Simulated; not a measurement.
# PbF2 monolayer (1T): from the cell to its phonons

Task: relax PbF2 monolayer (1T), then find its harmonic phonons.

Program: an electronic-structure code. Level of theory: DFT PBEsol, scalar-relativistic, plane waves, PAW. Results are calculated unless marked as measured.

### Step 1. Starting point

The cell holds 3 atoms: 1 Pb and 2 F. Cell: a = 3.600 Å, b = 3.600 Å, c = 20.000 Å, α = 90.0°, β = 90.0°, γ = 120.0°. Vacuum lies along c.

### Step 2. Coarse relaxation

The start is far from rest, so a relaxation with loose tolerances brings it close first.

The program solves this slab on a cell height of its own, 27.6 Å, in place of the one typed.

The input, input.yaml:

```yaml
crystal:
  lattice:
    - [3.6, 0.0, 0.0]
    - [-1.8, 3.11769, 0.0]
    - [0.0, 0.0, 20.0]
  atoms:
    - { symbol: Pb, position: [0.0, 0.0, 0.5] }
    - { symbol: F, position: [0.333333, 0.666667, 0.5475] }
    - { symbol: F, position: [0.666667, 0.333333, 0.4525] }
  periodic: [true, true, false]
kpoints:
  mp_grid: { grid: [6, 6, 1] }
hamiltonian:
  xc: pbesol
scf:
  occupations: { method: gaussian, width: 0.1 }
output:
  forces: true
  stress: true
  eigenvalues: true
relax:
  adjacent_minimum: "off"
  f_tol: 0.05
  max_steps: 80
  cell: { stress_2d_tol: 0.02 }
```

Started as:

```
> dft run input.yaml --threads 8 --pin off --max-ram 14336MiB --backend cpu --events-out ev --progress --plain --runs-dir out
```

Numbers of over 12 decimals in the logs are rounded to 6 here.

The log of the run:

```text
[...]
F+E_penalty+E_count = -13356.74707424 eV   max|allowed force component| = 3.936e-4 eV/Å   (the final SCF, on the basis selected at the relaxed cell)
  cell:  # Å, volume = 367.5896 Å³
    - [3.921586, 0.0, 0]
    - [-1.960793, 3.396193, 0]
    - [0, 0, 27.6]
  atoms:
    - { symbol: Pb, position: [0, 0, 0.362319] }
    - { symbol: F, position: [0.333333, 0.666667, 0.398090] }
    - { symbol: F, position: [0.666667, 0.333333, 0.326548] }
[key lines of the parts left out:]
SCF converged after 6 iterations
Free energy (F): -13356.747074 eV
Fermi energy:    -5.181641 eV
P = ½ c Tr σ = 0.0054 N/m
```

Elapsed: 6.7 s, on 8 threads of Intel Xeon Platinum 8488C (Sapphire Rapids), shared host; peak memory 0.73 GiB; 41 s of CPU time.

Relaxation path:

```csv
step,energy less that of the first step (eV),largest force component (eV/Å),volume (Å³)
1,0.0000,1.7347,309.77
2,-0.6713,0.1962,340.47
3,-0.6929,0.0278,350.63
4,-0.6918,0.0240,355.15
5,-0.6927,0.0061,353.78
6,-0.6928,0.0002,353.79
7*,-0.7519,0.0030,353.79
8,-0.7592,0.0006,362.05
9,-0.7582,0.0022,366.69
10*,-0.7658,0.0028,366.69
11,-0.7655,0.0004,367.59
12*,-0.7659,0.0004,367.59
```

Relaxation steps marked * repeat the geometry before them on a plane-wave basis chosen anew for their cell, so energy and pressure can jump there.

Forces are held to the 12 operations that the run works with; a distortion that breaks them can't arise in this run.

```csv
cell as run,before,after,change
a (Å),3.600,3.922,+8.9 %
b (Å),3.600,3.922,+8.9 %
```

The atoms that moved most (Å, along periodic axes as changes of fractional coordinates times the final cell, across vacuum about the mean position):

```csv
atom,dx,dy,dz,length
F2,0.000,0.000,0.037,0.037
F3,0.000,0.000,-0.037,0.037
```

The relaxed structure:

```cif
data_structure
_symmetry_space_group_name_H-M 'P 1'
_symmetry_Int_Tables_number 1
_cell_length_a 3.9216
_cell_length_b 3.9216
_cell_length_c 27.6000
_cell_angle_alpha 90.000
_cell_angle_beta 90.000
_cell_angle_gamma 120.000
_cell_volume 367.59
loop_
_atom_site_label
_atom_site_type_symbol
_atom_site_fract_x
_atom_site_fract_y
_atom_site_fract_z
_atom_site_occupancy
Pb1 Pb 0.00000 0.00000 0.36232 1
F2 F 0.33333 0.66667 0.39809 1
F3 F 0.66667 0.33333 0.32655 1
```

A gap read on the k-mesh alone can miss the band edges.

Numbers from this step:

| Quantity | Value |
| --- | --- |
| gap on the k-mesh | 3.357 eV |
| direct gap on mesh | 4.605 eV |
| area per atom | 4.439 Å² |

The relaxation ends with a largest force component of 3.9e-4 eV/Å.

### Step 3. Relaxation

The cell and atoms are relaxed, since residual forces and stress would shift the frequencies.

The input, input.yaml:

```yaml
crystal:
  lattice:
    - [3.9215858502, 0.0, 0.0]
    - [-1.9607929251, 3.3961929694, 0.0]
    - [0.0, 0.0, 27.6]
  atoms:
    - { symbol: Pb, position: [0.0, 0.0, 0.3623188406] }
    - { symbol: F, position: [0.3333333333, 0.6666666667, 0.3980896543] }
    - { symbol: F, position: [0.6666666667, 0.3333333333, 0.3265480269] }
  periodic: [true, true, false]
kpoints:
  mp_grid: { grid: [9, 9, 1] }
hamiltonian:
  xc: pbesol
scf:
  occupations: { method: gaussian, width: 0.02 }
output:
  forces: true
  stress: true
  eigenvalues: true
relax:
  adjacent_minimum: "off"
  f_tol: 0.005
  max_steps: 80
  cell: { stress_2d_tol: 0.02 }
```

The log of the run:

```text
[...]
Crystal: 3 atoms, lattice volume = 367.590 Å³
Basis set: ecut = 420 eV, 7257 PW (Γ), exchange–correlation on 54×54×384 points (8 copies of the dense FFT grid, shifted against one another)
Bands: 18, of which v1, the nominal top of the filled ones, is band 14 counted from 1 (13 counted from 0)
Symmetry: 12 space group operations
[...]
k-points: 12 of 81
[...]
° read free of the cell's end (the report's vacuum.weakly_bound_levels)
--- Relaxed structure (1 steps of the walk, 1 accepted, 1 SCFs on fresh bases) ---
[...]
cell:  # Å, volume = 367.5896 Å³
    - [3.921586, 0.0, 0.0]
    - [-1.960793, 3.396193, 0.0]
    - [0.0, 0.0, 27.6]
  atoms:
    - { symbol: Pb, position: [0.0, 0.0, 0.362319] }
    - { symbol: F, position: [0.333333, 0.666667, 0.398090] }
    - { symbol: F, position: [0.666667, 0.333333, 0.3265480269] }
[key lines of the parts left out:]
SCF converged after 5 iterations
Free energy (F): -13356.747135 eV
Fermi energy:    -5.182627 eV
P = ½ c Tr σ = 0.0056 N/m
```

The job ended after 1.9 s (8 threads; peak memory 0.85 GiB).

Little changed from the start: no atom moved by 0.005 Å and no cell edge by 0.1 %.

This step gave:

| Property | Result |
| --- | --- |
| direct gap on mesh | 4.653 eV |

### Step 4. Tight relaxation

Phonons need a cell at rest on their own settings, so the relaxation is repeated with tight tolerances on forces and stress, using the mesh and the filling of the phonon run that follows.

input.yaml, the sections that differ from step 3:

```yaml
scf:
  occupations: { method: fixed }
output:
  forces: true
  stress: true
  eigenvalues: true
  write_density: true
  write_potential: true
  elf: true
  volumetric_format: npy
relax:
  adjacent_minimum: "off"
  f_tol: 0.001
  max_steps: 60
  cell: { stress_2d_tol: 0.002 }
# crystal, kpoints, hamiltonian: as in step 3
```

The log of the run:

```text
[...]
Crystal: 3 atoms, lattice volume = 367.590 Å³
Basis set: ecut = 420 eV, 7257 PW (Γ), exchange–correlation on 54×54×384 points (8 copies of the dense FFT grid, shifted against one another)
Bands: 18, of which v1, the nominal top of the filled ones, is band 14 counted from 1 (13 counted from 0)
Symmetry: 12 space group operations
[...]
k-points: 12 of 81
[...]
° read free of the cell's end (the report's vacuum.weakly_bound_levels)
--- Relaxed structure (2 steps of the walk, 2 accepted, 1 SCFs on fresh bases) ---
[...]
cell:  # Å, volume = 367.6288 Å³
    - [3.921795, 0, 0]
    - [-1.960897, 3.396374, 0]
    - [0, 0, 27.6]
  atoms:
    - { symbol: Pb, position: [0, 0, 0.362319] }
    - { symbol: F, position: [0.333333, 0.666667, 0.398091] }
    - { symbol: F, position: [0.666667, 0.333333, 0.326547] }
[key lines of the parts left out:]
SCF converged after 7 iterations
Free energy (F): -13356.747139 eV
Fermi energy:    -6.861667 eV
P = ½ c Tr σ = 0.0005 N/m
```

Elapsed: 2.8 s, on 8 threads; peak memory 0.85 GiB.

Little changed from the start: no atom moved by 0.005 Å and no cell edge by 0.1 %.

This step gave:

| Item | Value |
| --- | --- |
| area per atom | 4.44 Å² |

Electrostatic potential energy in the ac plane at fractional y = 0.000, with atoms of Pb within 0.2 Å of it. With pseudopotentials it is smooth inside the atoms' cores, unlike the true potential.

Ten even steps from '0' (-24 eV) to '9' (0 eV), each cell a mean:
```
99999999999999
99999999999999
99999999999999
99999999999999
99999999999999
99999999999999
99999999999999
99999999999999
99999999999999
99999999999999
99999999999999
99999999999999
99999999999999
89999999999998
12247899986421
00015889874100
66789999998876
99999999999999
99999999999999
99999999999999
99999999999999
99999999999999
99999999999999
99999999999999
```
Columns run along a (3.9 Å; values clipped at the 3rd and 97th percentile), rows up along c (27.6 Å). Atoms in or near the plane, at fractional coordinates: Pb at (0.00, 0.36).

ELF in the ac plane at fractional y = 0.000, with atoms of Pb within 0.2 Å of it. It is the smooth field of the valence electrons, not physical close to the nuclei.

Values, 24 rows by 14 columns, each cell a mean:
```
0.00 0.00 0.00 0.00 0.00 0.00 0.00 0.00 0.00 0.00 0.00 0.00 0.00 0.00
0.00 0.00 0.00 0.00 0.00 0.00 0.00 0.00 0.00 0.00 0.00 0.00 0.00 0.00
0.00 0.00 0.00 0.00 0.00 0.00 0.00 0.00 0.00 0.00 0.00 0.00 0.00 0.00
0.00 0.00 0.00 0.00 0.00 0.00 0.00 0.00 0.00 0.00 0.00 0.00 0.00 0.00
0.00 0.00 0.00 0.00 0.00 0.00 0.00 0.00 0.00 0.00 0.00 0.00 0.00 0.00
0.00 0.00 0.00 0.00 0.00 0.00 0.00 0.00 0.00 0.00 0.00 0.00 0.00 0.00
0.00 0.00 0.00 0.00 0.00 0.00 0.00 0.00 0.00 0.00 0.00 0.00 0.00 0.00
0.00 0.00 0.00 0.00 0.00 0.00 0.00 0.00 0.00 0.00 0.00 0.00 0.00 0.00
0.00 0.00 0.00 0.00 0.00 0.00 0.00 0.00 0.00 0.00 0.00 0.00 0.00 0.00
0.00 0.00 0.00 0.00 0.00 0.00 0.00 0.00 0.00 0.00 0.00 0.00 0.00 0.00
0.00 0.00 0.00 0.00 0.00 0.00 0.00 0.00 0.00 0.00 0.00 0.00 0.00 0.00
0.00 0.00 0.00 0.00 0.00 0.00 0.00 0.00 0.00 0.00 0.00 0.00 0.00 0.00
0.00 0.00 0.00 0.00 0.00 0.01 0.01 0.01 0.01 0.00 0.00 0.00 0.00 0.00
0.12 0.10 0.05 0.03 0.03 0.08 0.14 0.16 0.12 0.06 0.03 0.03 0.06 0.10
0.31 0.34 0.36 0.28 0.14 0.11 0.18 0.22 0.16 0.11 0.18 0.31 0.36 0.33
0.13 0.19 0.35 0.39 0.24 0.10 0.09 0.10 0.08 0.13 0.29 0.41 0.29 0.17
0.29 0.26 0.17 0.09 0.06 0.12 0.22 0.26 0.20 0.09 0.06 0.11 0.20 0.27
0.01 0.01 0.00 0.01 0.01 0.02 0.04 0.04 0.03 0.02 0.01 0.00 0.01 0.01
0.00 0.00 0.00 0.00 0.00 0.00 0.00 0.00 0.00 0.00 0.00 0.00 0.00 0.00
0.00 0.00 0.00 0.00 0.00 0.00 0.00 0.00 0.00 0.00 0.00 0.00 0.00 0.00
0.00 0.00 0.00 0.00 0.00 0.00 0.00 0.00 0.00 0.00 0.00 0.00 0.00 0.00
0.00 0.00 0.00 0.00 0.00 0.00 0.00 0.00 0.00 0.00 0.00 0.00 0.00 0.00
0.00 0.00 0.00 0.00 0.00 0.00 0.00 0.00 0.00 0.00 0.00 0.00 0.00 0.00
0.00 0.00 0.00 0.00 0.00 0.00 0.00 0.00 0.00 0.00 0.00 0.00 0.00 0.00
```
Columns run along a (3.9 Å), rows up along c (27.6 Å). Atoms in or near the plane, at fractional coordinates: Pb at (0.00, 0.36).

Valence density in the ac plane at fractional y = 0.000, with atoms of Pb within 0.2 Å of it. It is the smooth field of the valence electrons, not physical close to the nuclei.

Ten steps, logarithmic in the rise over the least value, from '0' (0.00 × 1e0 e/Å³) to '9' (6.07 × 1e0 e/Å³), each cell a mean:
```
00000000000000
00000000000000
00000000000000
00000000000000
00000000000000
00000000000000
00000000000000
00000000000000
00000000000000
00000000000000
00000000000000
00000000000000
00000000000000
00000000000000
77642222223467
99753222224689
32211111111122
00000000000000
00000000000000
00000000000000
00000000000000
00000000000000
00000000000000
00000000000000
```
Columns run along a (3.9 Å), rows up along c (27.6 Å). Atoms in or near the plane, at fractional coordinates: Pb at (0.00, 0.36).

The largest force component left is 0.36 meV/Å, within the tolerances set.

### Step 5. Linear response at the zone centre

The zone centre comes first: it holds the modes that light can see, as far as symmetry allows. The response to a homogeneous field gives the Born charges and the dielectric tensor, and its change with displacement the Raman tensors.

The input, input.yaml:

```yaml
crystal:
  lattice:
    - [3.9217949026, 0.0, 0.0]
    - [-1.9608974513, 3.3963740141, 0.0]
    - [0.0, 0.0, 27.6]
  atoms:
    - { symbol: Pb, position: [0.0, 0.0, 0.3623188406] }
    - { symbol: F, position: [0.3333333333, 0.6666666667, 0.3980907034] }
    - { symbol: F, position: [0.6666666667, 0.3333333333, 0.3265469778] }
  periodic: [true, true, false]
kpoints:
  mp_grid: { grid: [9, 9, 1] }
hamiltonian:
  xc: pbesol
scf:
  occupations: { method: fixed }
output:
  eigenvalues: true
phonons:
  method: dfpt
  dielectric: true
  raman: true
```

The log of the run:

```text
Warning: phonons.dielectric: true without phonons.rigid_motions: the static dielectric tensor ε⁰ will be withheld (ε∞, Z* and the rows of modes are given); for a crystal or a slab, whose only rigid motions are the translations, set phonons.rigid_motions: translations
Warning: crystal.symmetry: narrowed to the stabiliser of the run's FFT grids — unitary ops 12 → 6. A phonons.method: dfpt run fills in the rows of the dynamical matrix that it does not solve by its symmetry operations, which is exact only for operations that map its FFT grids onto themselves: filled in by any other, the frequencies could depend on the order in which like atoms are typed, or, by more than the grids' own error, on where the crystal sits among the grids' points. Excluded: 6 operations. The run can therefore solve more perturbations, solve them on more k-points, or both, and cost more. [rest of the remark cut]
[...]
Crystal: 3 atoms, lattice volume = 367.629 Å³
Basis set: ecut = 420 eV, 7257 PW (Γ), exchange–correlation on 54×54×384 points (8 copies of the dense FFT grid, shifted against one another)
Bands: 18, of which v1, the nominal top of the filled ones, is band 14 counted from 1 (13 counted from 0)
Symmetry: 12 space group operations
k-points: 25 of 81 (irreducible under 2 space group operations, time reversal used)
[...]
SCF iter   1: F=—  HF=-13356.755386 eV  |F-HF|=—  |Δ(HF+E_count)|=         —  Δρ=4.14e-3  dr2=3.97e-2  ethr=1.77e-3  ⟨swp⟩=6.1  Hψ=2410  notcnv=0  defer=49
[...]
SCF iter   9: F=-13356.747139 eV  HF=-13356.747139 eV  |F-HF|=5.46e-11  |Δ(HF+E_count)|=  6.37e-11  Δρ=3.36e-8  dr2=2.72e-12  ethr=1.00e-12  ⟨swp⟩=8.7  Hψ=2750  notcnv=0
SCF 1 converged in 9 iterations: F = -13356.747139 eV  dr2 = 2.72e-12
[...]
NSCF: frozen V_eff on 2 k-points
DFPT response loops at Γ: preconditioner auto → none (the input reference at scf.mixing.eps_inf says where Resta's filter doesn't serve); β = 0.50; Broyden in place of MSR1
── the response to a field inside a basis, on 10×10×1 k-points: an SCF that follows is theirs, and a resumed run solves both again ──
Bands: 15, of which v1, the nominal top of the filled ones, is band 14 counted from 1 (13 counted from 0)
k-points: 30 of 100 (irreducible under 2 space group operations, time reversal used)
[...]
Eigensolver: Dense (30 Hₖ)
SCF iter   1: F=—  HF=-13356.745417 eV  |F-HF|=—  |Δ(HF+E_count)|=         —  Δρ=1.56e-4  dr2=2.06e-5  ethr=1.00e-1
[...]
SCF iter   7: F=-13356.745414 eV  HF=-13356.745414 eV  |F-HF|=3.09e-11  |Δ(HF+E_count)|=  6.18e-11  Δρ=2.26e-8  dr2=5.29e-13  ethr=1.00e-12
SCF 1 converged in 7 iterations: F = -13356.745414 eV  dr2 = 5.29e-13
[...]
SCF converged after 9 iterations
Free energy (F): -13356.747139 eV
[...]
Internal energy: -13356.747139 eV  (E = F + TS)
E sigma→0 (E₀):  -13356.747139 eV
Fermi energy:    -6.861668 eV
[...]
--- Band table (eV; the first three rows and the last of 25) ---
  k-point 0: bands = [... 10 lower, -9.2756, -9.2756, -8.9511, -8.3962, -3.5046, -0.3195 (-0.3234°), 0.0193, 0.5166]
  k-point 1: bands = [... 10 lower, -9.2536, -9.1781, -8.8960, -8.2245, -3.3196, -0.3657 (-0.3664°), 0.1782, 0.2953]
  k-point 2: bands = [... 10 lower, -9.2063, -9.0725, -8.8455, -7.8056, -2.8636, -0.9443 (-0.9443°), 0.4917, 0.6494]
  k-point 24: bands = [... 10 lower, -9.4178, -8.9151, -8.7996, -7.1589, -1.9607, -1.4276, 0.5066, 1.6155]
  ° read free of the cell's end (the report's vacuum.weakly_bound_levels)
--- Phonons (Γ-DFPT): 6 representative perturbations + reference, on 25 of 81 k-points (Σ response iterations 28) ---
  ASR residual: 1.356e-4 → 0.000e0 eV/Å²; symmetrization residual: 4.889e-5 eV/Å²
  The last average, over the group as it would stand without the narrowing to the FFT grids, took up to 5.610e-6 eV/Å² of the zone centre's force constants
  ASR residual per site (eV/Å²): 1.36e-4 4.91e-5 3.86e-5
  Γ frequencies (cm⁻¹): 0.00 0.00 0.00 98.78 98.78 231.53 231.76 244.77 244.77
  ε∞ (high-frequency dielectric tensor):
        1.377370     0.000000     0.000000
       -0.000000     1.377370     0.000000
        0.000000     0.000000     1.092598
  α∞ (the layer's polarisability for a field applied outside it; Å, Gaussian; ε∞ is over the cell's 27.600 Å):
        0.828832     0.000000     0.000000
       -0.000000     0.828832     0.000000
        0.000000     0.000000     0.203377
  ε⁰ (static dielectric tensor): not given — the deck does not say what the cell's rigid motions are, and on a molecule in a box or a wire the rigid rotations would enter the sum over the modes at Γ. For a crystal or a slab, whose only rigid motions are the translations, set phonons.rigid_motions: translations.
  Born effective charges Z* (e; rows j = field, columns β = displacement):
    site 0:
         3.72337    0.00000    0.00000
        -0.00000    3.72337    0.00000
         0.00000   -0.00000    0.68225
    site 1:
        -1.86169   -0.00000   -0.00000
         0.00000   -1.86169   -0.00000
        -0.00000    0.00000   -0.34113
    site 2:
        -1.86169   -0.00000   -0.00000
        -0.00000   -1.86169   -0.00000
        -0.00000    0.00000   -0.34113
  Z* charge neutrality: 7.641e-5 e pre-enforcement
  k-mesh period / interband length: 35.3 Å / 1.17 Å = 30.09 at k = (0.0000, 0.4444, 0.0000), direct gap 4.653 eV — 14 or more, which is no proof of convergence; an axis of the mesh has one division: compare the results on two meshes, or along an axis of vacuum in a longer cell
  Raman tensors (in the event stream and the table raman_tensors.tsv): an entry may err by 1.4e-2 Å², one of the second-order susceptibility by 8.1e-21 pm/V (basis, points and sum rule); their sum over the sites missed zero by 2.220e-16 Å² ahead of its enforcement
  optical modes at Γ without the LO–TO term, one row a degenerate level:
      ω (cm⁻¹)  modes    IR ((D/Å)²/amu)  static Raman (Å⁴/amu)  depolarisation
         98.78      2            19.9224                 0.0000               —
        231.53      1             0.3345                 0.0000               —
        231.76      1             0.0000                 5.2185           0.061
        244.77      2             0.0000                 7.7556           0.750
```

Run time: 72 s. Hardware: 8 threads; peak memory 3.5 GiB; 8.3 min of CPU time.

Numbers from this step:

```
sum-rule residual before enforcement                    : 1.36e-4 eV/Å²
miss of the charge sum rule                             : 7.64e-5 e
point group                                             : -3m
highest optical mode at the zone centre (no LO-TO term) : 244.8 cm⁻¹
lowest optical zone-centre mode                         : 98.78 cm⁻¹
largest Born charge (third of the trace)                : 2.710 e
```

Without the LO-TO term. Patterns of degenerate modes are one choice out of their space. The modes at Γ (shares of kinetic energy by element, %):

```csv
mode,frequency (cm⁻¹),symmetry,Pb %,F %
1,0.0,acoustic,85,15
2,0.0,acoustic,85,15
3,0.0,acoustic,85,15
4,98.8,Eu,15,85
5,98.8,Eu,15,85
6,231.5,A2u,15,85
7,231.8,A1g,0,100
8,244.8,Eg,0,100
9,244.8,Eg,0,100
```

Displacements in mode 5 (98.8 cm⁻¹), the largest set to 1:
```
Pb1 -0.18  0.00  0.00
F2   1.00  0.00  0.00
F3   1.00  0.00  0.00
```

Displacements in mode 9 (244.8 cm⁻¹), the largest set to 1:
```
Pb1  0.00  0.00  0.00
F2   0.33  1.00  0.00
F3  -0.33 -1.00  0.00
```

High-frequency dielectric tensor, averaged over the cell of height 27.6 Å or as lengthened by the program, vacuum included. Tensor:

```csv
,x,y,z
x,1.377,0,0
y,0,1.377,0
z,0,0,1.093
```

Born charge (rows field, columns displacement) (e), principal values of the symmetric part by kind of site:

```csv
atom,atoms with these values,low,middle,high,mean
Pb1,1,0.68,3.72,3.72,2.71
F2,2,-1.86,-1.86,-0.34,-1.35
```

In full for Pb1:

```
3.72 0.00 0.00
0.00 3.72 0.00
0.00 0.00 0.68
```

Transverse modes. Lines of the infrared spectrum (strongest = 100):

```csv
position (cm⁻¹),lines merged,relative intensity
99,1,100
232,2,1.7
245,1,0.0
```

Activity x (w_L - w)^4 (n + 1)/w, 532 nm, 300 K. Lines of the Raman spectrum (strongest = 100):

```csv
position (cm⁻¹),lines merged,relative intensity
99,1,0.0
232,2,73
245,1,100
```

Before it was imposed, the acoustic sum rule was missed by 1.4e-4 eV/Å² and the charge sum rule by 7.6e-5 e. Small misses are needed for a sound result but don't prove that mesh and cutoff are converged. The lowest optical mode is real, 98.8 cm⁻¹.

(Part 1 of 2 ends here.)

[Logs are printed without paths, hosts, clocks, repeated set-up lines and the standing remarks that a program may print on its own settings, such as how far it seeks lower states.]

[Hosts, paths, dates, database ids (printed as entryN), source tags and the programs' standing remarks are cut or masked in the printed files.]
